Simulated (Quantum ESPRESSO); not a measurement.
# graphene, 2 layers, AB stacking: a series in the field along the normal, part 3 of 4

Aim: how the results for graphene, 2 layers, AB stacking change with the field along the normal.

Quantum ESPRESSO 7.5; plane-wave DFT, PBE, GBRV ultrasoft pseudopotentials.

So far. Step 2 (Variable-cell relaxation of the reference):  The last row is no step: it is a fresh SCF in the final cell with a new plane-wave basis, +0 meV from the row before. Step 3 (Self-consistent run, 0 V/Å): By band count these two levels touch or overlap: there is no gap, and they are no band edges.

## Step 5: Band structure, 0 V/Å

Bands along a path place the edges.

The input, m0.bands.in:

```
&control
  prefix = 'm0.bands'
  outdir = './out'
  pseudo_dir = './pseudo'
  calculation = 'bands'
  tefield = .true.
  dipfield = .true.
/
&system
  ibrav = 0
  nat = 4
  ntyp = 1
  ecutwfc = 40
  ecutrho = 200
  occupations = 'smearing'
  smearing = 'fd'
  degauss = 0.002
  edir = 3
  emaxpos = 0.97
  eopreg = 0.04
  eamp = 0.0
  nbnd = 14
/
&electrons
  conv_thr = 1e-07
  mixing_beta = 0.4
  electron_maxstep = 120
  mixing_mode = 'local-TF'
/
ATOMIC_SPECIES
  C   12.0110  c_pbe_v1.2.uspp.F.UPF
CELL_PARAMETERS angstrom
  2.46529336200000 0.00000000000000 0.00000000000000
  -1.23264668100000 2.13500667900000 0.00000000000000
  0.00000000000000 0.00000000000000 20.20000000000000
ATOMIC_POSITIONS crystal
  C   0.666666666700 0.333333333300 0.415963564100
  C   0.333333333300 0.666666666700 0.415929110100
  C   0.000000000000 0.000000000000 0.584070889900
  C   0.666666666700 0.333333333300 0.584036435900
K_POINTS crystal_b
4
  0.0000000000 0.0000000000 0.0000000000 30
  0.5000000000 0.0000000000 0.0000000000 30
  0.3333333333 0.3333333333 0.0000000000 30
  0.0000000000 0.0000000000 0.0000000000 1
```

Run with:

```bash
> cp -r out/m0.scf.save out/m0.bands.save
> cp out/m0.scf.xml out/m0.bands.xml
> OMP_NUM_THREADS=1 mpirun -n 4 pw.x -nk 4 -in m0.bands.in > m0.bands.out
```

Output:

```text
[banner, memory and clock lines left out]
Program PWSCF v.7.5 starts

          URL

     Presently no symmetry can be used with electric field

     Atomic positions and unit cell read from directory:
     ./out/m0.bands.save/

     G-vector sticks info

     bravais-lattice index     =            0
     lattice parameter (alat)  =       4.6587  a.u.
     unit-cell volume          =     717.4899 (a.u.)^3
     number of atoms/cell      =            4
     number of atomic types    =            1
     number of electrons       =        16.00
     number of Kohn-Sham states=           14
     kinetic-energy cutoff     =      40.0000  Ry
     charge density cutoff     =     200.0000  Ry
     Exchange-correlation= SLA  PW   PBE  PBE
                           (   1   4   3   4   0   0   0)

     celldm(1)=   4.658729  celldm(2)=   0.000000  celldm(3)=   0.000000
     celldm(4)=   0.000000  celldm(5)=   0.000000  celldm(6)=   0.000000

     crystal axes: (cart. coord. in units of alat)
               a(1) = (   1.000000   0.000000   0.000000 )
               a(2) = (  -0.500000   0.866025   0.000000 )
               a(3) = (   0.000000   0.000000   8.193751 )

     reciprocal axes: (cart. coord. in units 2 pi/alat)
               b(1) = (  1.000000  0.577350 -0.000000 )
               b(2) = (  0.000000  1.154701  0.000000 )
               b(3) = (  0.000000 -0.000000  0.122044 )

     PseudoPot. # 1 for C  read from file:
     ./pseudo/c_pbe_v1.2.uspp.F.UPF
     Pseudo is Ultrasoft + core correction, Zval =  4.0
     Generated by new atomic code, or converted to UPF format
     Using radial grid of  721 points,  4 beta functions with:
                l(1) =   0
                l(2) =   0
                l(3) =   1
                l(4) =   1
     Q(r) pseudized with  8 coefficients,  rinner =    1.100   1.100   1.100

     atomic species   valence    mass     pseudopotential
     C                 4.00    12.01100     C ( 1.00)

     No symmetry found

   Cartesian axes

     site n.     atom                  positions (alat units)
         1        C      tau(   1) = (   0.5000000   0.2886751   3.4083019  )
         2        C      tau(   2) = (  -0.0000000   0.5773503   3.4080196  )
         3        C      tau(   3) = (   0.0000000   0.0000000   4.7857314  )
         4        C      tau(   4) = (   0.5000000   0.2886751   4.7854491  )

     number of k points=    91  Fermi-Dirac smearing, width (Ry)=  0.0020
                       cart. coord. in units 2pi/alat
        k(    1) = (   0.0000000   0.0000000   0.0000000), wk =   0.0219780
        k(    2) = (   0.0166667   0.0096225   0.0000000), wk =   0.0219780
        k(    3) = (   0.0333333   0.0192450   0.0000000), wk =   0.0219780
        k(    4) = (   0.0500000   0.0288675   0.0000000), wk =   0.0219780
        k(    5) = (   0.0666667   0.0384900   0.0000000), wk =   0.0219780
        k(    6) = (   0.0833333   0.0481125   0.0000000), wk =   0.0219780
        k(    7) = (   0.1000000   0.0577350   0.0000000), wk =   0.0219780
        k(    8) = (   0.1166667   0.0673575   0.0000000), wk =   0.0219780
        k(    9) = (   0.1333333   0.0769800   0.0000000), wk =   0.0219780
        k(   10) = (   0.1500000   0.0866025   0.0000000), wk =   0.0219780
        k(   11) = (   0.1666667   0.0962250   0.0000000), wk =   0.0219780
        k(   12) = (   0.1833333   0.1058475   0.0000000), wk =   0.0219780
        k(   13) = (   0.2000000   0.1154701   0.0000000), wk =   0.0219780
        k(   14) = (   0.2166667   0.1250926   0.0000000), wk =   0.0219780
        k(   15) = (   0.2333333   0.1347151   0.0000000), wk =   0.0219780
        k(   16) = (   0.2500000   0.1443376   0.0000000), wk =   0.0219780
        k(   17) = (   0.2666667   0.1539601   0.0000000), wk =   0.0219780
        k(   18) = (   0.2833333   0.1635826   0.0000000), wk =   0.0219780
        k(   19) = (   0.3000000   0.1732051   0.0000000), wk =   0.0219780
        k(   20) = (   0.3166667   0.1828276   0.0000000), wk =   0.0219780
        k(   21) = (   0.3333333   0.1924501   0.0000000), wk =   0.0219780
        k(   22) = (   0.3500000   0.2020726   0.0000000), wk =   0.0219780
        k(   23) = (   0.3666667   0.2116951   0.0000000), wk =   0.0219780
        k(   24) = (   0.3833333   0.2213176   0.0000000), wk =   0.0219780
        k(   25) = (   0.4000000   0.2309401   0.0000000), wk =   0.0219780
        k(   26) = (   0.4166667   0.2405626   0.0000000), wk =   0.0219780
        k(   27) = (   0.4333333   0.2501851   0.0000000), wk =   0.0219780
        k(   28) = (   0.4500000   0.2598076   0.0000000), wk =   0.0219780
        k(   29) = (   0.4666667   0.2694301   0.0000000), wk =   0.0219780
        k(   30) = (   0.4833333   0.2790526   0.0000000), wk =   0.0219780
        k(   31) = (   0.5000000   0.2886751   0.0000000), wk =   0.0219780
        k(   32) = (   0.4944444   0.2982976   0.0000000), wk =   0.0219780
        k(   33) = (   0.4888889   0.3079201   0.0000000), wk =   0.0219780
        k(   34) = (   0.4833333   0.3175426   0.0000000), wk =   0.0219780
        k(   35) = (   0.4777778   0.3271652   0.0000000), wk =   0.0219780
        k(   36) = (   0.4722222   0.3367877   0.0000000), wk =   0.0219780
        k(   37) = (   0.4666667   0.3464102   0.0000000), wk =   0.0219780
        k(   38) = (   0.4611111   0.3560327   0.0000000), wk =   0.0219780
        k(   39) = (   0.4555556   0.3656552   0.0000000), wk =   0.0219780
        k(   40) = (   0.4500000   0.3752777   0.0000000), wk =   0.0219780
        k(   41) = (   0.4444444   0.3849002   0.0000000), wk =   0.0219780
        k(   42) = (   0.4388889   0.3945227   0.0000000), wk =   0.0219780
        k(   43) = (   0.4333333   0.4041452   0.0000000), wk =   0.0219780
        k(   44) = (   0.4277778   0.4137677   0.0000000), wk =   0.0219780
        k(   45) = (   0.4222222   0.4233902   0.0000000), wk =   0.0219780
        k(   46) = (   0.4166667   0.4330127   0.0000000), wk =   0.0219780
        k(   47) = (   0.4111111   0.4426352   0.0000000), wk =   0.0219780
        k(   48) = (   0.4055556   0.4522577   0.0000000), wk =   0.0219780
        k(   49) = (   0.4000000   0.4618802   0.0000000), wk =   0.0219780
        k(   50) = (   0.3944444   0.4715027   0.0000000), wk =   0.0219780
        k(   51) = (   0.3888889   0.4811252   0.0000000), wk =   0.0219780
        k(   52) = (   0.3833333   0.4907477   0.0000000), wk =   0.0219780
        k(   53) = (   0.3777778   0.5003702   0.0000000), wk =   0.0219780
        k(   54) = (   0.3722222   0.5099927   0.0000000), wk =   0.0219780
        k(   55) = (   0.3666667   0.5196152   0.0000000), wk =   0.0219780
[...]
k = 0.3889 0.4811 0.0000 (  3030 PWs)   bands (ev):

   -14.0576 -14.0102 -13.0973 -13.0699  -9.7915  -9.7439  -2.0086  -1.6859
     0.6469   0.6701  10.4108  10.5799  10.8927  11.2131

          k = 0.3833 0.4907 0.0000 (  3036 PWs)   bands (ev):

   -13.9809 -13.9339 -13.0439 -13.0189  -9.9914  -9.9439  -1.9010  -1.5795
     0.5742   0.5832  10.3895  10.5139  11.1015  11.4870

          k = 0.3778 0.5004 0.0000 (  3040 PWs)   bands (ev):

   -13.9005 -13.8539 -12.9934 -12.9714 -10.1855 -10.1387  -1.7886  -1.4683
     0.4700   0.5124  10.3341  10.4347  11.3303  11.7283

          k = 0.3722 0.5100 0.0000 (  3028 PWs)   bands (ev):

   -13.8165 -13.7702 -12.9481 -12.9299 -10.3708 -10.3255  -1.6713  -1.3524
     0.3575   0.4341  10.2733  10.3567  11.5376  11.8376

          k = 0.3667 0.5196 0.0000 (  3026 PWs)   bands (ev):

   -13.7287 -13.6829 -12.9105 -12.8974 -10.5440 -10.5014  -1.5494  -1.2321
     0.2369   0.3484  10.2160  10.2848  11.6974  11.9754

          k = 0.3611 0.5292 0.0000 (  3022 PWs)   bands (ev):

   -13.6373 -13.5920 -12.8846 -12.8778 -10.7007 -10.6622  -1.4231  -1.1075
     0.1083   0.2553  10.1660  10.2215  11.8096  12.0840

          k = 0.3556 0.5389 0.0000 (  3022 PWs)   bands (ev):

   -13.5423 -13.4973 -12.8758 -12.8746 -10.8358 -10.8031  -1.2929  -0.9793
    -0.0273   0.1554  10.1249  10.1681  11.8939  12.1669

          k = 0.3500 0.5485 0.0000 (  3018 PWs)   bands (ev):

   -13.4437 -13.3992 -12.8962 -12.8856 -10.9442 -10.9187  -1.1599  -0.8488
    -0.1688   0.0500  10.0939  10.1255  11.9617  12.2438

          k = 0.3444 0.5581 0.0000 (  3035 PWs)   bands (ev):

   -13.3416 -13.2975 -12.9431 -12.9219 -11.0215 -11.0045  -1.0268  -0.7189
    -0.3130  -0.0578  10.0733  10.0938  12.0160  12.3138

          k = 0.3389 0.5677 0.0000 (  3039 PWs)   bands (ev):

   -13.2366 -13.1928 -13.0179 -12.9858 -11.0655 -11.0573  -0.9033  -0.5997
    -0.4497  -0.1576  10.0631  10.0732  12.0548  12.3758

          k = 0.3333 0.5774 0.0000 (  3033 PWs)   bands (ev):

   -13.1467 -13.1017 -13.1014 -13.0608 -11.0772 -11.0769  -0.8366  -0.5314
    -0.5311  -0.2093  10.0631  10.0633  12.0710  12.4283

          k = 0.3222 0.5581 0.0000 (  3051 PWs)   bands (ev):

   -13.3993 -13.3392 -12.8934 -12.8516 -11.0292 -11.0167  -1.0636  -0.6924
    -0.3374  -0.0209  10.0713  10.0915  11.9567  12.3320

          k = 0.3111 0.5389 0.0000 (  3027 PWs)   bands (ev):

   -13.7334 -13.6617 -12.6494 -12.6086 -10.8944 -10.8746  -1.4193  -0.9852
    -0.0151   0.2942  10.1057  10.1516  11.5999  12.2940

          k = 0.3000 0.5196 0.0000 (  3031 PWs)   bands (ev):

   -14.0989 -14.0191 -12.3908 -12.3511 -10.7025 -10.6789  -1.8003  -1.3108
     0.3364   0.6404  10.1408  10.2325  11.1267  12.2347

          k = 0.2889 0.5004 0.0000 (  3031 PWs)   bands (ev):

   -14.4776 -14.3919 -12.1182 -12.0796 -10.4723 -10.4469  -2.1940  -1.6548
     0.7085   1.0075  10.1266  10.3170  10.6114  11.8220

          k = 0.2778 0.4811 0.0000 (  3041 PWs)   bands (ev):

   -14.8594 -14.7687 -11.8317 -11.7942 -10.2145 -10.1884  -2.5942  -2.0107
     1.0988   1.3929   9.9889  10.0721  10.3921  11.3229

          k = 0.2667 0.4619 0.0000 (  3049 PWs)   bands (ev):

   -15.2380 -15.1431 -11.5316 -11.4954  -9.9357  -9.9095  -2.9964  -2.3734
     1.5061   1.7948   9.5438   9.6936  10.3799  10.7908

          k = 0.2556 0.4426 0.0000 (  3079 PWs)   bands (ev):

   -15.6096 -15.5110 -11.2183 -11.1833  -9.6399  -9.6141  -3.3972  -2.7389
     1.9292   2.2123   9.0231   9.2915  10.0773  10.4961

          k = 0.2444 0.4234 0.0000 (  3077 PWs)   bands (ev):

   -15.9718 -15.8697 -10.8920 -10.8583  -9.3300  -9.3049  -3.7932  -3.1037
     2.3672   2.6445   8.5162   8.8441   9.5778  10.3172

          k = 0.2333 0.4041 0.0000 (  3069 PWs)   bands (ev):

   -16.3226 -16.2174 -10.5532 -10.5207  -9.0085  -8.9842  -4.1821  -3.4647
     2.8190   3.0900   8.0262   8.3852   9.0727  10.0650

          k = 0.2222 0.3849 0.0000 (  3059 PWs)   bands (ev):

   -16.6610 -16.5528 -10.2023 -10.1711  -8.6773  -8.6540  -4.5614  -3.8192
     3.2833   3.5476   7.5551   7.9310   8.5847   9.6721

          k = 0.2111 0.3657 0.0000 (  3061 PWs)   bands (ev):

   -16.9858 -16.8749  -9.8399  -9.8100  -8.3385  -8.3162  -4.9294  -4.1652
     3.7586   4.0157   7.1041   7.4893   8.1181   9.2280

          k = 0.2000 0.3464 0.0000 (  3073 PWs)   bands (ev):

   -17.2964 -17.1829  -9.4667  -9.4381  -7.9937  -7.9725  -5.2846  -4.5008
     4.2431   4.4926   6.6741   7.0643   7.6742   8.8000

          k = 0.1889 0.3272 0.0000 (  3081 PWs)   bands (ev):

   -17.5923 -17.4762  -9.0835  -9.0563  -7.6451  -7.6250  -5.6255  -4.8242
     4.7353   4.9766   6.2659   6.6584   7.2535   8.3911

          k = 0.1778 0.3079 0.0000 (  3077 PWs)   bands (ev):

   -17.8728 -17.7543  -8.6912  -8.6653  -7.2944  -7.2754  -5.9511  -5.1340
     5.2327   5.4654   5.8800   6.2733   6.8564   8.0030

          k = 0.1667 0.2887 0.0000 (  3073 PWs)   bands (ev):

   -18.1376 -18.0170  -8.2911  -8.2665  -6.9439  -6.9261  -6.2603  -5.4293
     5.5146   5.7352   5.9031   5.9632   6.4831   7.6368

          k = 0.1556 0.2694 0.0000 (  3075 PWs)   bands (ev):

   -18.3864 -18.2637  -7.8846  -7.8613  -6.5958  -6.5791  -6.5524  -5.7089
     5.1747   5.5669   6.1331   6.2356   6.4486   7.2932

          k = 0.1444 0.2502 0.0000 (  3067 PWs)   bands (ev):

   -18.6189 -18.4943  -7.4734  -7.4514  -6.8265  -6.2527  -6.2370  -5.9720
     4.8569   5.2480   5.8080   6.7328   6.9314   6.9769

          k = 0.1333 0.2309 0.0000 (  3079 PWs)   bands (ev):

   -18.8350 -18.7085  -7.0840  -7.0579  -7.0391  -6.2179  -5.9171  -5.9025
     4.5622   4.9519   5.5066   6.6743   7.0849   7.2238

          k = 0.1222 0.2117 0.0000 (  3081 PWs)   bands (ev):

   -19.0343 -18.9062  -7.3193  -6.6456  -6.6268  -6.4457  -5.5919  -5.5784
     4.2908   4.6789   5.2292   6.4002   6.8261   7.7028

          k = 0.1111 0.1925 0.0000 (  3079 PWs)   bands (ev):

   -19.2168 -19.0871  -7.5367  -6.6558  -6.2348  -6.2169  -5.2801  -5.2675
     4.0427   4.4293   4.9759   6.1496   6.5887   8.1599

          k = 0.1000 0.1732 0.0000 (  3089 PWs)   bands (ev):

   -19.3822 -19.2511  -7.7344  -6.8466  -5.8309  -5.8145  -4.9848  -4.9731
     3.8181   4.2032   4.7466   5.9227   6.3733   8.1054

          k = 0.0889 0.1540 0.0000 (  3083 PWs)   bands (ev):

   -19.5305 -19.3982  -7.9120  -7.0183  -5.4384  -5.4233  -4.7091  -4.6982
     3.6171   4.0006   4.5416   5.7195   6.1803   7.9282

          k = 0.0778 0.1347 0.0000 (  3091 PWs)   bands (ev):

   -19.6616 -19.5282  -8.0693  -7.1704  -5.0630  -5.0493  -4.4564  -4.4462
     3.4397   3.8218   4.3606   5.5401   6.0099   7.7703

          k = 0.0667 0.1155 0.0000 (  3079 PWs)   bands (ev):

   -19.7754 -19.6410  -8.2059  -7.3028  -4.7112  -4.6988  -4.2297  -4.2202
     3.2859   3.6667   4.2038   5.3846   5.8621   7.6328

          k = 0.0556 0.0962 0.0000 (  3079 PWs)   bands (ev):

   -19.8718 -19.7366  -8.3219  -7.4151  -4.3908  -4.3795  -4.0320  -4.0230
     3.1558   3.5354   4.0712   5.2530   5.7370   7.5159

          k = 0.0444 0.0770 0.0000 (  3079 PWs)   bands (ev):

   -19.9507 -19.8148  -8.4170  -7.5073  -4.1103  -4.1001  -3.8662  -3.8575
     3.0493   3.4280   3.9627   5.1453   5.6347   7.4199

          k = 0.0333 0.0577 0.0000 (  3081 PWs)   bands (ev):

   -20.0121 -19.8757  -8.4910  -7.5792  -3.8790  -3.8697  -3.7344  -3.7261
     2.9665   3.3444   3.8783   5.0615   5.5551   7.3452

          k = 0.0222 0.0385 0.0000 (  3095 PWs)   bands (ev):

   -20.0561 -19.9193  -8.5440  -7.6305  -3.7058  -3.6972  -3.6390  -3.6308
     2.9073   3.2847   3.8180   5.0016   5.4983   7.2917

          k = 0.0111 0.0192 0.0000 (  3099 PWs)   bands (ev):

   -20.0824 -19.9454  -8.5758  -7.6614  -3.5983  -3.5902  -3.5810  -3.5730
     2.8718   3.2488   3.7818   4.9657   5.4642   7.2597

          k = 0.0000 0.0000 0.0000 (  3101 PWs)   bands (ev):

   -20.0912 -19.9541  -8.5864  -7.6717  -3.5617  -3.5617  -3.5537  -3.5537
     2.8600   3.2369   3.7698   4.9537   5.4528   7.2489

     XML data file, pseudopotentials, collected wavefunctions

                                        0.00s GPU  (    1416 calls)
[key lines of the parts left out:]
Dipole field          0.0000 Ry au,
```

Wall time 19 s (4 MPI ranks of Intel Xeon at 2.70GHz, shared host); peak memory 0.25 GiB.

This step gave:

| Item | Value |
| --- | --- |
| valence top, on the run's zero | -0.5314 eV |
| conduction bottom, on the run's zero | -0.5311 eV |
| gap by band count | 2.96e-4 eV |

Band numbers count within the set of bands kept for display. The electronic bands at the labelled points (eV, zero at the Fermi level; # counts the bands kept):

```tsv
point	#3	#4	#5	#6	#7	#8	#9	#10
Γ	-3.03	-3.03	-3.02	-3.02	3.39	3.77	4.30	5.48
halfway	-6.30	-5.45	-5.05	-5.03	5.38	5.77	6.33	7.09
M	-6.42	-6.40	-2.54	-2.21	1.55	1.88	7.32	7.50
halfway	-8.24	-8.20	-1.94	-1.61	1.40	1.56	9.82	10.07
K	-10.55	-10.55	-0.31	0.00	0.00	0.32	10.59	10.59
halfway	-6.41	-6.39	-5.73	-4.90	6.05	6.27	6.43	6.49
Γ	-3.03	-3.03	-3.02	-3.02	3.39	3.77	4.30	5.48
```

By band count these two levels touch or overlap: there is no gap, and they are no band edges.

## Step 6: SCF with pw.x, 0.05 V/Å

The input, m1.scf.in:

```
&control
  prefix = 'm1.scf'
  outdir = './out'
  pseudo_dir = './pseudo'
  calculation = 'scf'
  tprnfor = .true.
  tefield = .true.
  dipfield = .true.
/
&system
  ibrav = 0
  nat = 4
  ntyp = 1
  ecutwfc = 40
  ecutrho = 200
  occupations = 'smearing'
  smearing = 'fd'
  degauss = 0.002
  edir = 3
  emaxpos = 0.97
  eopreg = 0.04
  eamp = 0.00097235
  nbnd = 14
/
&electrons
  conv_thr = 1e-09
  mixing_beta = 0.4
  electron_maxstep = 120
  mixing_mode = 'plain'
  startingpot = 'file'
/
ATOMIC_SPECIES
  C   12.0110  c_pbe_v1.2.uspp.F.UPF
CELL_PARAMETERS angstrom
  2.46529336200000 0.00000000000000 0.00000000000000
  -1.23264668100000 2.13500667900000 0.00000000000000
  0.00000000000000 0.00000000000000 20.20000000000000
ATOMIC_POSITIONS crystal
  C   0.666666666700 0.333333333300 0.415963564100
  C   0.333333333300 0.666666666700 0.415929110100
  C   0.000000000000 0.000000000000 0.584070889900
  C   0.666666666700 0.333333333300 0.584036435900
K_POINTS automatic
  30 30 1 0 0 0
```

Run with:

```bash
> cp -r out/m0.scf.save out/m1.scf.save
> OMP_NUM_THREADS=1 mpirun -n 4 pw.x -nk 4 -in m1.scf.in > m1.scf.out
```

Output:

```text
[banner, memory and clock lines left out]
Program PWSCF v.7.5 starts
[...]
number of electrons       =        16.00
     number of Kohn-Sham states=           14
     kinetic-energy cutoff     =      40.0000  Ry
     charge density cutoff     =     200.0000  Ry
[...]
number of k points=   452  Fermi-Dirac smearing, width (Ry)=  0.0020
[...]
Dense  grid:    34371 G-vectors     FFT dimensions: (  24,  24, 180)
[...]
The initial density is read from file :
[...]
negative rho (up, down):  1.391E-04 0.000E+00
[...]
Starting wfcs are   16 randomized atomic wfcs
[...]
negative rho (up, down):  1.390E-04 0.000E+00
[...]
estimated scf accuracy    <       0.00018989 Ry
[...]
negative rho (up, down):  1.391E-04 0.000E+00
[...]
estimated scf accuracy    <       0.00013769 Ry
[...]
negative rho (up, down):  1.391E-04 0.000E+00
[...]
estimated scf accuracy    <       0.00000095 Ry
[...]
negative rho (up, down):  1.391E-04 0.000E+00
[...]
estimated scf accuracy    <       0.00000014 Ry
[...]
negative rho (up, down):  1.391E-04 0.000E+00
[...]
estimated scf accuracy    <       0.00000001 Ry
[...]
negative rho (up, down):  1.391E-04 0.000E+00
[...]
estimated scf accuracy    <          1.5E-09 Ry
[...]
negative rho (up, down):  1.391E-04 0.000E+00
[...]
Computed dipole along edir(3) :
        Dipole                0.0136 Ry au,          0.0344 Debye
        Dipole field          0.0002 Ry au,
        E field amplitude [Ha a.u.]:  9.7235E-04
        Potential amp.        0.0539 Ry
        Total length         36.6456 bohr
[...]
the Fermi energy is    -0.5237 ev
!    total energy              =     -45.96004155 Ry
     estimated scf accuracy    <          1.6E-10 Ry
     smearing contrib. (-TS)   =      -0.00001164 Ry
     internal energy E=F+TS    =     -45.96002991 Ry
[...]
one-electron contribution =    -543.78261288 Ry
     hartree contribution      =     275.40651967 Ry
     xc contribution           =     -14.54098496 Ry
     ewald contribution        =     236.95707140 Ry
     electric field correction =      -0.00002314 Ry
     convergence has been achieved in   7 iterations
     negative rho (up, down):  1.391E-04 0.000E+00
[...]
Total force =     0.003972     Total SCF correction =     0.000040
[...]
```

Run time: 89 s. Hardware: 4 MPI ranks; peak memory 0.57 GiB.

Read from the output:

```
free energy                          : -625.3182 eV
energy at zero smearing              : -625.3181 eV
Fermi energy                         : -0.5237 eV
dipole along the normal              : 0.007162 e·Å
valence top, on the run's zero       : -0.5391 eV
conduction bottom, on the run's zero : -0.5083 eV
gap by band count                    : 0.03081 eV
```

(Continued in part 4 of 4.)

[Logs are printed without paths, hosts, clocks, repeated set-up lines and the standing remarks that a program may print on its own settings, such as how far it seeks lower states.]

[Hosts, paths, dates, database ids (printed as entryN), source tags and the programs' standing remarks are cut or masked in the printed files.]

[Maps of the electrostatic potential energy from the unnamed code leave out the sawtooth potential of an applied field or a dipole correction, so their vacuum need not be flat; planar profiles and work functions include it.]
